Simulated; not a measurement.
A crystal relaxed with r2SCAN in a PAW code has space group Pm (No. 6) and a = 4.493 Å, b = 3.560 Å, c = 6.291 Å, β = 90.0°.

| atom | site | x | y | z |
| --- | --- | --- | --- | --- |
| Al | 1a | 0.0338 | 0.0000 | 0.6635 |
| Sc | 1b | 0.0585 | 0.5000 | 0.1660 |
| Sc | 1b | 0.5550 | 0.5000 | 0.8273 |
| Sc | 1a | 0.5570 | 0.0000 | 0.3432 |
| Xx | 1a | 0.5937 | 0.0000 | 0.6672 |
| Xx | 1b | 0.5656 | 0.5000 | 0.1648 |
| Xx | 1b | 0.0691 | 0.5000 | 0.8142 |
| Xx | 1a | 0.0673 | 0.0000 | 0.3537 |

r2SCAN gives an indirect gap of 1.37 eV, from Γ to Γ–Z (0.66 of the way from Γ); the least direct gap is 2.02 eV at Γ–Z (0.40 of the way from Γ). The PBE gap is indirect, 1.02 eV (Γ to Γ–Z (0.70 of the way from Γ)), below the direct gap of 1.66 eV at Γ–Z (0.40 of the way from Γ). Meshes: r2SCAN 6×8×4, PBE 6×8×4. r2SCAN's ε∞ is 6.9, 6.0 and 6.0 along x, y and z.

Question: Which element is Xx?
A. Bi
B. Sb
C. N
D. P

Answer: C. Xx is N: an ordered 8-atom cell of Sc3AlN4 on the wurtzite lattice (Pm) (it has left that coordination). Al is surrounded by 4 N at 1.96–2.02 Å; Sc is surrounded by 5 N at 2.14–2.28 Å; Sc is surrounded by 5 N at 2.05–2.31 Å; Sc is surrounded by 5 N at 2.04–2.29 Å; N is surrounded by 1 Al at 1.98 Å and 3 Sc at 2.04–2.05 Å; N is surrounded by 5 Sc at 2.10–2.28 Å; N is surrounded by 2 Al at 2.02 Å and 3 Sc at 2.18–2.31 Å; N is surrounded by 1 Al at 1.96 Å and 4 Sc at 2.14–2.29 Å.

(Calculated; spin-unpolarised; the phase may be known or hypothetical.)

Where an edge lies off the special points, it is a point of the mesh or the k point where a search put PBE's edge or least direct gap, reused for the other functionals, whose own edges may lie a little apart; PBE's own value is read along its path and can be a few hundredths of an eV high.

Run times: 5 timed runs behind this (inputs of 8 atoms) took 9.2 s to 2.5 min of wall time each (median 38 s), on 4 threads of Arm Neoverse V2. For example: PBE band structure, 9.2 s; r2SCAN single point, 14 s; PBE relaxation, 38 s; r2SCAN relaxation, 46 s. Launch command: `dft run input.yaml --threads 4 --pin off --max-ram 6451MiB --backend cpu --events-out ev --progress --plain --runs-dir out`. The times give a sense of scale, and aren't a controlled comparison. The hosts were shared, so the times are rough. The program was a development build.
